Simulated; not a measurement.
Method: DFT PBE, scalar-relativistic, plane waves, PAW. All cells share a 420 eV cutoff and Γ-centred k meshes spaced at most about 0.3 Å⁻¹ (about 0.25 or finer for metals, 2π included). Spin is collinear in cells that carry moments; the others ran without spin or lost their moments.

Each guess is relaxed in cell and atoms at zero pressure, on a coarse mesh first where it starts far from rest and then on a converged one. The steps can't lower the symmetry of the start, but it can rise. Energies are static (0 K, no zero-point motion).

Two unrelaxed guesses for TaTi2Si3:

A.

```yaml
crystal:
  lattice:
    - [3.62548, 0.00000, 0.00000]
    - [0.00000, 3.62548, 0.00000]
    - [0.00000, 0.00000, 7.72228]
  atoms:
    - { symbol: Ti, position: [0.00000, 0.50000, 0.50000] }
    - { symbol: Ti, position: [0.50000, 0.00000, 0.50000] }
    - { symbol: Ta, position: [0.00000, 0.00000, 0.00000] }
    - { symbol: Si, position: [0.00000, 0.00000, 0.64203] }
    - { symbol: Si, position: [0.00000, 0.00000, 0.35797] }
    - { symbol: Si, position: [0.50000, 0.50000, 0.50000] }
```

B.

```yaml
crystal:
  lattice:
    - [3.48340, 0.00000, 0.00000]
    - [-1.74170, 3.01671, 0.00000]
    - [0.00000, 0.00000, 8.55280]
  atoms:
    - { symbol: Ti, position: [0.33333, 0.66667, 0.67014] }
    - { symbol: Ti, position: [0.66667, 0.33333, 0.32986] }
    - { symbol: Ta, position: [0.00000, 0.00000, 0.00000] }
    - { symbol: Si, position: [0.00000, 0.00000, 0.50000] }
    - { symbol: Si, position: [0.33333, 0.66667, 0.15613] }
    - { symbol: Si, position: [0.66667, 0.33333, 0.84387] }
```

**Question.** Which guess leads to the lower structure, and by how much?

**Answer.** B ends lower, by 1.31 eV/atom. A: P4/mmm at 16.9 Å³/atom → P4/mmm at 27.0 Å³/atom; B: P-3m1 at 15.0 Å³/atom → P-3m1 at 16.7 Å³/atom. Counting Si atoms around Ta and Ti (those within 1.25 times the shortest such distance or 1.15 times the sum of covalent radii; a plus sign parts nearer from farther groups), the end of A has Ta 2, Ti 2+4 and the end of B has Ta 6, Ti 6. The end of A holds Si–Si pairs (shortest 2.28 Å); in the end of B the shortest Si–Si distance is 3.60 Å. End of A. Conventional cell: a = 4.778 Å, c = 7.086 Å. Ti is surrounded by 2 Si at 2.39 Å and 4 Si at 2.65 Å; around Ta lie 2 Si at 2.40 Å; around Si on a site of symmetry 4mm lie 1 Si at 2.28 Å, 1 Ta at 2.40 Å and 4 Ti at 2.65 Å; 1 more site not described. End of B. Conventional cell: a = 3.598 Å, c = 8.925 Å. Around Ti lie 6 Si at 2.53–2.56 Å, 9 Ti at 3.60–3.64 Å and 3 Ta at 3.62 Å; Ta has 6 Si at 2.58 Å, 6 Ta at 3.60 Å and 6 Ti at 3.62 Å; Si on a site of symmetry -3m is surrounded by 6 Ti at 2.56 Å; 1 more site not described.

Ends held by symmetry can be saddle points. These runs have no spin–orbit coupling, which can matter for Ta. Another magnetic order may lie lower.
